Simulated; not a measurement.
Input of a run:

Contents of input.yaml:

```yaml
crystal:
  lattice:
    - [4.13078, 0.0, 0.0]
    - [0.0, 4.13078, 0.0]
    - [0.0, 0.0, 4.13078]
  atoms:
    - { symbol: Si, position: [-0.009503, -0.009523, 0.498615] }
    - { symbol: Si, position: [0.502896, 0.000757, 0.007839] }
    - { symbol: Si, position: [0.012974, 0.49923, -0.0091] }
    - { symbol: "N", position: [0.240894, 0.246027, 0.766547] }
    - { symbol: "N", position: [0.764281, 0.765967, 0.760087] }
    - { symbol: "N", position: [0.228014, 0.763417, 0.231381] }
    - { symbol: "N", position: [0.754664, 0.239135, 0.229817] }
kpoints:
  mp_grid: { grid: [7, 7, 7] }
scf:
  occupations: { method: fermi_dirac, width: 0.05 }
hamiltonian:
  xc: pbe
  pseudopotentials: { kind: all_electron, lapw: { basis_error: 0.001 } }
output:
  forces: true
  stress: true
  eigenvalues: true
  populations: true
```

Potentials or basis: all-electron LAPW, scalar-relativistic.

Launch:

```sh
$ dft run input.yaml --threads 4 --pin off --max-ram 12288MiB --backend cpu --events-out ev --progress --plain --runs-dir out
```

Task: Predict the pressure.

Result: 3.0 GPa.

Task: Predict the largest force.

Result: 2.075 eV/Å.

Stress tensor (GPa, compression positive):
```
 2.70  0.61 -1.37
 0.61  2.71  2.88
-1.37  2.88  3.51
```

Caveat: an odd mesh through Γ misses points on the zone boundary, where band edges often lie.

Cost: the PBE single point behind this (7 atoms in its input) needed 2.2 min of wall time on 4 threads of AMD EPYC 7R13 (Zen 3), with a peak memory of 1.6 GiB. The host was shared, so the time is rough. The program was a development build.
